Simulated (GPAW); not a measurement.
# CuO (F-43m) in GPAW: notebook

One crystal, CuO, is run at these levels: PBE+U; tasks: band structure.

Program: GPAW 26.7.0. These are calculated values, not measurements. Logs are shortened: lines on timing, memory, paths and dates and some standing lists are left out, and cuts for length are marked. The log counts tension as positive stress, the text compression.

## Step 1: Starting point

Symmetry: F-43m, No. 216, cubic system. The conventional cell has a = 4.655 Å, b = 4.655 Å, c = 4.655 Å, α = 90.00°, β = 90.00°, γ = 90.00°. Around Cu (site symmetry -43m) lie 4 O at 2.02 Å. O (site symmetry -43m) is surrounded by 4 Cu at 2.02 Å.

Measurements of this composition are mostly on another form, of space group No. 15.

## Step 2: Band structure, PBE+U

Contents of run.py:

```python
from ase import Atoms
from ase.dft.bandgap import bandgap
from ase.io import write
from ase.units import GPa
from gpaw import GPAW, PW

atoms = Atoms(['Cu', 'O'],
              cell=[[0.0, 2.32725273, 2.32725273],
                    [2.32725273, 0.0, 2.32725273],
                    [2.32725273, 2.32725273, 0.0]],
              scaled_positions=[[0.0, 0.0, 0.0],
                                [0.25, 0.25, 0.25]],
              pbc=True)

calc = GPAW(mode=PW(800),
            xc='PBE',
            kpts={'size': (10, 10, 10), 'gamma': True},
            occupations={'name': 'fermi-dirac', 'width': 0.05},
            setups={'Cu': ':d,6.0'},
            nbands=19,
            convergence={'density': 1e-05, 'energy': 1e-05},
            maxiter=150,
            txt='gpaw.txt')
atoms.calc = calc
energy = atoms.get_potential_energy()
forces = atoms.get_forces()
stress = atoms.get_stress()
calc.write('gs.gpw')
write('result.traj', atoms)
print(f'Energy: {energy:.6f} eV')
print('Forces (eV/A):')
print(forces.round(4))
print('Stress (GPa):', (stress / GPa).round(3))
print('Fermi level:', round(calc.get_fermi_level(), 4), 'eV')
print(f'Gap: {bandgap(calc)[0]:.4f} eV, direct: {bandgap(calc, direct=True)[0]:.4f} eV')

path = atoms.cell.bandpath('GXWKGLUWLK,UX', npoints=80, eps=1e-4)
bs_calc = calc.fixed_density(kpts=path, symmetry='off', nbands=28,
                             convergence={'bands': 'CBM+6.0', 'eigenstates': 1e-6}, txt='bands.txt')
bs = bs_calc.band_structure()
bs.write('bs.json')
print(f'Gap on the path: {bandgap(bs_calc)[0]:.4f} eV')
```

Potentials or basis: GPAW PAW data sets (gpaw-data 1.2.1), pw.

Launch:

```console
$ OMP_NUM_THREADS=1 python run.py
```

gpaw.txt:

```text
__  _  _
 | _ |_)|_||  |
 |__||  | ||/\| - 26.7.0

Input parameters:
  mode=PW(ecut=800.0),
  convergence={'density': 1e-05, 'energy': 1e-05},
  kpts=MonkhorstPack(size=(10, 10, 10), gamma=True),
  maxiter=150,
  nbands=19,
  occupations=Occupations(name='fermi-dirac', width=0.05),
  setups={'Cu': ':d,6.0'},
  xc=XC(name='PBE')

Diagonalizing LCAO Hamiltonian
Converting LCAO to pw mode

           O

       Cu

Atoms  # Å, Bohr magnetons
|   | symbol |        x |        y |        z |    initial magnetic moments |
|---|--------|----------|----------|----------|-----------------------------|
| 0 |     Cu | 0.000000 | 0.000000 | 0.000000 | ( 0.0000,  0.0000,  0.0000) |
| 1 |      O | 1.163626 | 1.163626 | 1.163626 | ( 0.0000,  0.0000,  0.0000) |

Unit cell  # Å
| periodic |        x |        y |        z |  lengths |    angles |
|----------|----------|----------|----------|----------|-----------|
|      yes | 0.000000 | 2.327253 | 2.327253 | 3.291232 | 60.000000 |
|      yes | 2.327253 | 0.000000 | 2.327253 | 3.291232 | 60.000000 |
|      yes | 2.327253 | 2.327253 | 0.000000 | 3.291232 | 60.000000 |

Number of symmetries: 24
Symmetry operations  # r_c * U_cc + t_c -> r_c
|    | kind |            matrix            |
|----|------|------------------------------|
|  0 |  E   |  1, 0, 0,  0, 1, 0,  0, 0, 1 |
|  1 |  σ   |  1, 0, 0,  0, 0, 1,  0, 1, 0 |
|  2 |  σ   |  1, 0,-1,  0, 1,-1,  0, 0,-1 |
|  3 |  C3  |  1, 0,-1,  0, 0,-1,  0, 1,-1 |
|  4 |  C3  |  1,-1, 0,  0,-1, 1,  0,-1, 0 |
|  5 |  σ   |  1,-1, 0,  0,-1, 0,  0,-1, 1 |
|  6 |  σ   |  0, 1, 0,  1, 0, 0,  0, 0, 1 |
|  7 |  C3  |  0, 1, 0,  0, 0, 1,  1, 0, 0 |
|  8 |  C2  |  0, 1,-1,  1, 0,-1,  0, 0,-1 |
|  9 |  S4  |  0, 1,-1,  0, 0,-1,  1, 0,-1 |
| 10 |  C3  |  0, 0, 1,  1, 0, 0,  0, 1, 0 |
| 11 |  σ   |  0, 0, 1,  0, 1, 0,  1, 0, 0 |
| 12 |  S4  |  0, 0,-1,  1, 0,-1,  0, 1,-1 |
| 13 |  C3  |  0, 0,-1,  0, 1,-1,  1, 0,-1 |
| 14 |  S4  |  0,-1, 1,  1,-1, 0,  0,-1, 0 |
| 15 |  C2  |  0,-1, 1,  0,-1, 0,  1,-1, 0 |
| 16 |  C3  |  0,-1, 0,  1,-1, 0,  0,-1, 1 |
| 17 |  S4  |  0,-1, 0,  0,-1, 1,  1,-1, 0 |
| 18 |  S4  | -1, 1, 0, -1, 0, 1, -1, 0, 0 |
| 19 |  C3  | -1, 1, 0, -1, 0, 0, -1, 0, 1 |
| 20 |  C3  | -1, 0, 1, -1, 1, 0, -1, 0, 0 |
| 21 |  S4  | -1, 0, 1, -1, 0, 0, -1, 1, 0 |
| 22 |  σ   | -1, 0, 0, -1, 1, 0, -1, 0, 1 |
| 23 |  C2  | -1, 0, 0, -1, 0, 1, -1, 1, 0 |

BZ-sampling:
  Number of BZ points: 1000
  Number of IBZ points: 47

  Monkhorst-Pack size: [10, 10, 10]
  Monkhorst-Pack shift: [0.05, 0.05, 0.05]

K-points  # in reciprocal-cell coordinates
|     |                                coordinates |     weight |
|-----|--------------------------------------------|------------|
|   0 | (  0.00000000,   0.00000000,   0.00000000) | 0.00100000 |
|   1 | (  0.10000000,   0.10000000,   0.00000000) | 0.00600000 |
|   2 | (  0.10000000,   0.10000000,   0.10000000) | 0.00800000 |
|   3 | (  0.20000000,   0.10000000,   0.10000000) | 0.01200000 |
|   4 | (  0.20000000,   0.20000000,   0.00000000) | 0.00600000 |
|   5 | (  0.20000000,   0.20000000,   0.10000000) | 0.02400000 |
|   6 | (  0.20000000,   0.20000000,   0.20000000) | 0.00800000 |
|   7 | (  0.30000000,   0.20000000,   0.10000000) | 0.02400000 |
|   8 | (  0.30000000,   0.20000000,   0.20000000) | 0.02400000 |
|   9 | (  0.30000000,   0.30000000,   0.00000000) | 0.00600000 |
| ... |                                            |            |
|  46 | (  0.50000000,   0.50000000,   0.50000000) | 0.00400000 |

Plane wave coefficients: 1308
Cutoff: 800.0 eV

Spin-components: 1 (collinear spins)
Bands:           19
Projectors:      11
Spin-degeneracy: 2
Datatype:        complex128

Parallelization:
  kpt:    1
  domain: 1
  band:   1

Density:
  Valence electrons: 17.0
  Components: 1
  Grid points: [24 24 24]
  Charge: 0.0  # |e|

Potential:
  Grid points: [24 24 24]

species:
  Cu:
    name:    Copper
    Z:       29.0
    valence: 11
    core:    18
    charge:  0.0  # [|e|]
    Hubbard: {U: 6.0,  # eV
              l: 2,
              scale: True}
    compensation charges:
      type: gauss
      rc: 0.33  # [Å]
      lmax: 2
    cutoffs:
      filter: 2.06  # [Å]
      core: 2.43  # [Å]
    projectors
    | kind |    occ | energy [eV] | rcut [Å] |
    |------|--------|-------------|----------|
    |   4s |  1.000 |      -4.609 |    1.164 |
    |   4p |  0.000 |      -0.698 |    1.164 |
    |   3d | 10.000 |      -5.039 |    1.058 |
    |    s |        |      22.603 |    1.164 |
    |    p |        |      26.513 |    1.164 |
    |    d |        |      22.172 |    1.058 |

    Using partial waves for Cu as LCAO basis

  O:
    name:    Oxygen
    Z:       8.0
    valence: 6
    core:    2
    charge:  0.0  # [|e|]
    compensation charges:
      type: gauss
      rc: 0.21  # [Å]
      lmax: 2
    cutoffs:
      filter: 1.17  # [Å]
      core: 0.83  # [Å]
    projectors
    | kind |    occ | energy [eV] | rcut [Å] |
    |------|--------|-------------|----------|
    |   2s |  2.000 |     -23.961 |    0.688 |
    |   2p |  4.000 |      -9.029 |    0.598 |
    |    s |        |       3.251 |    0.688 |
    |    p |        |      18.182 |    0.598 |
    |    d |        |       0.000 |    0.619 |

    Using partial waves for O as LCAO basis

Reference energy: -47062.304142  # eV

eigensolver:
  PPCG
  Converge bands: occupied
  niter=2

density mixing:
  MSR1-Mixer
  Pratt-step length: 0.05
  Maximum mixing coefficient: 0.75
  Old densities: 10
  SVD Regularization: 0.005
  Good broyden scale: 1.0
  Trust region scale: 1.0
  Backstep threshold: 4.0
  History deletion threshold: 6.0
  Fourier metric: weight=20.0, sigma=0.015

occupation numbers:
  Fermi-Dirac:
    width: 0.0500  # eV

poisson solver:
  ecut: 6400.0  # eV

xc functional:
  name: PBE with 2 nearest neighbor stencil

convergence criteria:
- Maximum integral of absolute [dens]ity change: 1e-05 electrons / valence electron
- Maximum [total energy] change in last 3 cyles: 1e-05 eV / valence electron
- Maximum integral of absolute [eigenst]ate change: 4e-08 eV^2 / valence electron
maximum number of iterations: 150

SCF iterations
|iter     | |      energy | eigst |  dens |
|---------|-|-------------|-------|-------|
|iter:   1| |  -10.416257 | -0.16 |       |
|iter:   2| |   -9.826219 | -2.31 | -0.96 |
|iter:   3| |   -9.035373 | -1.78 | -1.05 |
|iter:   4| |   -9.015042 | -3.20 | -1.57 |
|iter:   5| |   -9.011107 | -3.58 | -1.76 |
|iter:   6| |   -9.011626 | -4.07 | -2.16 |
|iter:   7| |   -9.011723 | -5.68 | -2.98 |
|iter:   8| |   -9.011751c| -6.24 | -3.35 |
|iter:   9| |   -9.011751c| -8.22c| -4.63 |
|iter:  10| |   -9.011751c| -7.78c| -4.94 |
|iter:  11| |   -9.011751c| -8.70c| -6.00c|

Converged in 11 steps
Energy contributions relative to reference atoms: (reference = -47062.304142)

Energy contributions:
  Kinetic:          18.179731
  Coulomb:         -19.144059
  Zero:              0.216259
  External:          0.000000
  Xc:               -8.252970
  Entropy:          -0.021423
  Spinorbit:         0.000000
  ----------------------------
  Free energy:      -9.022462
  Extrapolated:     -9.011751

dipole moment: (-10.890274, -10.890274, -10.890274)  # |e|*Ang

Fermi level: 2.927
Eigenvalues  # (at kpt = [0.000, 0.000, 0.000])
| band index |      eig [eV] | occ [0-2] |
|------------|---------------|-----------|
|          0 |       -14.769 |     2.000 |
|          1 |        -1.456 |     2.000 |
|          2 |        -1.456 |     2.000 |
|          3 |        -1.456 |     2.000 |
|          4 |         0.223 |     2.000 |
|          5 |         0.223 |     2.000 |
|          6 |         3.703 |     0.000 |
|          7 |         3.703 |     0.000 |
|          8 |         3.703 |     0.000 |
|          9 |         4.708 |     0.000 |
|         10 |        17.793 |     0.000 |
|         11 |        17.793 |     0.000 |
|         12 |        17.793 |     0.000 |
|         13 |        24.030 |     0.000 |
|        ... |               |           |
|         18 |        25.632 |     0.000 |

No gap
No difference between direct/indirect transitions

Forces  # eV/Ang
|        x |       y |        z |
|----------|---------|----------|
| -0.00000 | 0.00000 |  0.00000 |  # Cu   0
|  0.00000 | 0.00000 | -0.00000 |  # O    1

Stress tensor  # eV/Ang^3
|         x |         y |         z |
|-----------|-----------|-----------|
|  0.048496 |  0.000000 | -0.000000 |
|  0.000000 |  0.048496 | -0.000000 |
| -0.000000 | -0.000000 |  0.048496 |

# Writing to gs.gpw (mode='')
```

Run time: 44 s. Hardware: 1 thread of Arm Neoverse V2, shared host; peak memory 0.26 GiB.

Results:

```
Free energy             : -9.0225 eV
Pressure                : -7.8 GPa
Band gap along the path : none (metal or under the smearing width)
```

Levels at the corners of the path, in eV from the Fermi level:
| point | band 7 | band 8 | band 9 | band 10 |
| --- | --- | --- | --- | --- |
| Γ | 0.78 | 0.78 | 0.78 | 1.78 |
| X | -1.77 | -1.13 | -1.13 | 6.56 |
| W | -1.97 | -1.83 | -0.83 | 8.18 |
| K | -1.96 | -1.34 | -0.71 | 7.77 |
| Γ | 0.78 | 0.78 | 0.78 | 1.78 |
| L | -2.08 | 0.02 | 0.02 | 6.77 |
| U | -1.96 | -1.34 | -0.71 | 7.77 |
| W | -1.97 | -1.83 | -0.83 | 8.18 |
| L | -2.08 | 0.02 | 0.02 | 6.77 |
| K | -1.96 | -1.34 | -0.71 | 7.77 |
| U | -1.96 | -1.34 | -0.71 | 7.77 |
| X | -1.77 | -1.13 | -1.13 | 6.56 |

Caveat: with this Cu data set, volumes or pressures lay over 1.5 % or 2 GPa off other programs in two to four cells of ten; an odd number of electrons without spin polarisation forces a metal; a magnetic or distorted state may lie lower; the run has no spin polarisation; U without spin polarisation on a metal has little footing.

## Step 3: Band structure, PBE+U

run.py, as its differences from that of step 2:

```diff
@@ -18,3 +18,3 @@
             occupations={'name': 'fermi-dirac', 'width': 0.05},
-            setups={'Cu': ':d,6.0'},
+            setups={'Cu': ':d,8.0'},
             nbands=19,
```

Potentials or basis: GPAW PAW data sets (gpaw-data 1.2.1), pw.

Launch:

```console
$ OMP_NUM_THREADS=1 python run.py
```

Wall time 44 s (1 thread of Arm Neoverse V2, shared host); peak memory 0.26 GiB.

Results (log left out):

```yaml
Free_energy: -8.9240 eV
Pressure: -7.4 GPa
Band_gap_along_the_path: none (metal or under the smearing width)
```

Levels at the corners of the path, in eV from the Fermi level:
```
point  band 6  band 7  band 8  band 9  band 10
    Γ   -3.01    0.78    0.78    0.78     2.07
    X   -2.57   -1.89   -1.15   -1.15     6.82
    W   -2.40   -2.05   -1.93   -0.90     8.41
    K   -2.76   -2.16   -1.42   -0.72     8.01
    Γ   -3.01    0.78    0.78    0.78     2.07
    L   -2.82   -2.28    0.03    0.03     7.08
    U   -2.76   -2.16   -1.42   -0.72     8.01
    W   -2.40   -2.05   -1.93   -0.90     8.41
    L   -2.82   -2.28    0.03    0.03     7.08
    K   -2.76   -2.16   -1.42   -0.72     8.01
    U   -2.76   -2.16   -1.42   -0.72     8.01
    X   -2.57   -1.89   -1.15   -1.15     6.82
```

Caveat: with this Cu data set, volumes or pressures lay over 1.5 % or 2 GPa off other programs in two to four cells of ten; an odd number of electrons without spin polarisation forces a metal; a magnetic or distorted state may lie lower; the run has no spin polarisation; U without spin polarisation on a metal has little footing.
